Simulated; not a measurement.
CrTe2: single point with LDA+U

Crystal: CrTe2.

```
Cr Te
1.0
     3.87757    0.00000    0.00000
    -1.93879    3.35808    0.00000
     0.00000    0.00000   12.51066
Cr Te
2 4
Direct
  0.00000 0.00000 0.00000
  0.00000 0.00000 0.50000
  0.33333 0.66667 0.12600
  0.33333 0.66667 0.62600
  0.66667 0.33333 0.37400
  0.66667 0.33333 0.87400
```

The cell was built by a generator and isn't the measured one.

The cell isn't the ideal one: another cell of the same crystal, with 6 atoms.

```
Program             : unnamed code
Task                : single point
Functional          : LDA
Potentials or basis : built-in PAW
Cutoff              : 420 eV (not typed: the program's choice for these potentials)
k mesh              : 6 × 6 × 2
Occupations         : gaussian, width 0.05 eV
Spin                : collinear spin, antiferromagnetic start
Starting moments    : [3.0, -3.0, 0.0, 0.0, 0.0, 0.0] μB
Hubbard terms       : Cr d U = 4 eV
```

```json
{
 "Pressure": "-2.6 GPa",
 "Largest force": "0.134 eV/Å",
 "Band gap on the k mesh": "none (metal or under the smearing width)",
 "Net moment": "0.00 μB per cell",
 "Absolute moment": "9.15 μB per cell",
 "Site moments": "Cr +3.49, -3.49; Te -0.24, +0.24 μB"
}
```

Forces on the atoms (eV/Å):
```
Cr   0.000  0.000  0.000
Cr   0.000  0.000  0.000
Te   0.000  0.000 -0.134
Te   0.000  0.000 -0.134
Te   0.000  0.000  0.134
Te   0.000  0.000  0.134
```

Stress tensor (GPa, compression positive):
```
-1.67  0.00  0.00
 0.00 -1.67  0.00
 0.00  0.00 -4.56
```

Levels at points of the mesh, in eV from the Fermi level:
Spin up:
```csv
k point,band 44,band 45,band 46,band 47,band 48,band 49
"(0.00, 0.00, 0.00)",0.73,1.05,1.05,1.26,2.37,2.37
"(0.00, 0.00, -0.50)",0.81,0.81,0.95,0.95,2.40,2.40
"(0.00, -0.50, 0.00)",-1.20,-0.84,-0.73,-0.56,1.45,1.93
"(0.00, -0.50, -0.50)",-1.14,-0.99,-0.79,-0.65,1.55,1.94
```
Spin down:
| k point | band 42 | band 43 | band 44 | band 45 | band 46 | band 47 | band 48 | band 49 | band 50 | band 51 |
| --- | --- | --- | --- | --- | --- | --- | --- | --- | --- | --- |
| (0.00, 0.00, 0.00) | -0.60 | 0.73 | 0.73 | 1.05 | 1.05 | 1.26 | 2.37 | 2.37 | 3.45 | 3.45 |
| (0.00, 0.00, -0.50) | 0.03 | 0.14 | 0.81 | 0.81 | 0.95 | 0.95 | 2.40 | 2.40 | 3.44 | 3.44 |
| (0.00, -0.50, 0.00) | -1.94 | -1.22 | -1.20 | -0.84 | -0.73 | -0.56 | 1.45 | 1.93 | 2.78 | 4.01 |
| (0.00, -0.50, -0.50) | -1.83 | -1.15 | -1.14 | -0.99 | -0.79 | -0.65 | 1.55 | 1.94 | 2.80 | 3.77 |

Eigenvalues of the final occupation matrices:
| site | spin | trace | eigenvalues |
| --- | --- | --- | --- |
| site 1 | 1 | 4.38 | 0.72 0.72 0.98 0.98 0.98 |
| site 1 | 2 | 0.55 | 0.05 0.05 0.05 0.20 0.20 |
| site 2 | 1 | 0.55 | 0.05 0.05 0.05 0.20 0.20 |
| site 2 | 2 | 4.38 | 0.72 0.72 0.98 0.98 0.98 |

Run time: 7.2 s on 2 threads of Arm Neoverse V1, with other jobs on the host, peak memory 0.62 GiB.

Caveat: the magnetic or orbital state may not be the lowest; the PAW data sets come from PBE, with cores solved anew for the run's functional, which leaves a small shift of forces and pressure; the U is typed as a test and isn't derived for this compound. The state reached can hang on the start; a lower one may exist.
